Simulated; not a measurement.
All numbers below come from an electronic-structure code, DFT PBE, scalar-relativistic, plane waves, PAW. All cells share a 420 eV cutoff and Γ-centred k meshes spaced about 0.3 Å⁻¹ or finer (0.25 for metals, 2π included). No spin polarisation in the final relaxations.

Temperature and zero-point effects are left out. All come from trial cells, and lower structures may exist.

Task: Which of these relaxed structures of In2GeO3 is the lowest in energy?
A.

Space group Cmc2_1 (No. 36). a = 15.680 Å, b = 5.480 Å, c = 5.137 Å, α = 90.00°, β = 90.00°, γ = 90.00°
| atom | site | symmetry | x | y | z |
| --- | --- | --- | --- | --- | --- |
| In | 8b | 1 | 0.6643 | 0.2128 | 0.0107 |
| Ge | 4a | m.. | 0.0000 | 0.8110 | 0.4817 |
| O | 4a | m.. | 0.0000 | 0.1147 | 0.3297 |
| O | 8b | 1 | 0.5960 | 0.8350 | 0.9036 |

B.

Space group Cmcm (No. 63). a = 14.398 Å, b = 5.154 Å, c = 5.455 Å, α = 90.00°, β = 90.00°, γ = 90.00°
```json
{"atom": "In", "site": "8g", "symmetry": "..m", "x": "0.1561", "y": "0.6583", "z": "0.2500"}
{"atom": "Ge", "site": "4c", "symmetry": "m2m", "x": "0.0000", "y": "0.1233", "z": "0.2500"}
{"atom": "O", "site": "4c", "symmetry": "m2m", "x": "0.0000", "y": "0.4616", "z": "0.2500"}
{"atom": "O", "site": "8e", "symmetry": "2..", "x": "0.4149", "y": "0.5000", "z": "0.5000"}
```

C.

Space group C2/m (No. 12). a = 5.374 Å, b = 9.314 Å, c = 7.609 Å, α = 90.00°, β = 103.72°, γ = 90.00°
```tsv
atom	site	symmetry	x	y	z
In	2b	2/m	0.5000	0.0000	0.0000
In	2c	2/m	0.0000	0.0000	0.5000
In	4h	2	0.5000	0.1694	0.5000
Ge	4g	2	0.5000	0.3333	0.0000
O	8j	1	0.3636	0.1824	0.1374
O	4i	m	0.9111	0.0000	0.1375
```

D.

Space group P-3m1 (No. 164). a = 5.843 Å, b = 5.843 Å, c = 6.358 Å, α = 90.00°, β = 90.00°, γ = 120.00°
| atom | site | symmetry | x | y | z |
| --- | --- | --- | --- | --- | --- |
| In | 1b | -3m. | 0.0000 | 0.0000 | 0.5000 |
| In | 2d | 3m. | 0.3333 | 0.6667 | 0.6738 |
| In | 1a | -3m. | 0.0000 | 0.0000 | 0.0000 |
| Ge | 2d | 3m. | 0.6667 | 0.3333 | 0.8663 |
| O | 6i | .m. | 0.8402 | 0.1598 | 0.7548 |

Result: A. It has space group Cmc2_1 (No. 36); the next, C, with space group C2/m (No. 12), lies 35 meV/atom higher. Counting O atoms around Ge and In (those within 1.25 times the shortest such distance or 1.15 times the sum of covalent radii, 1.27 where that leaves under three; the shortest distance is added where it exceeds 1.18 times the sum of covalent radii; a slash parts the counts of unlike sites), the lowest has In 2, Ge 4 and the next has In 2 from 2.7 Å/6, Ge 6.

Weakly bound directions are ill-defined at this level, which has no dispersion term (Cmc2_1, Cmcm), and this can change margins and order among such cells. With atoms moved at random, Cmc2_1 came back. Without a clear test, and held by symmetry: C2/m, Cmcm and P-3m1.

Some types were kept out of the candidates beforehand, so the set may lack a known form.

Cost: 8 of the runs behind this (inputs of 12 atoms; 2 unconverged or failed) lasted 40 s to 8.4 min of wall time each (median 1.9 min), on one thread of Arm Neoverse V2. Launch command: `dft run input.yaml --threads 1 --pin off --max-ram 2560MiB --backend cpu --events-out ev --progress --plain --runs-dir out`. The hosts were shared, and the program was a development build.
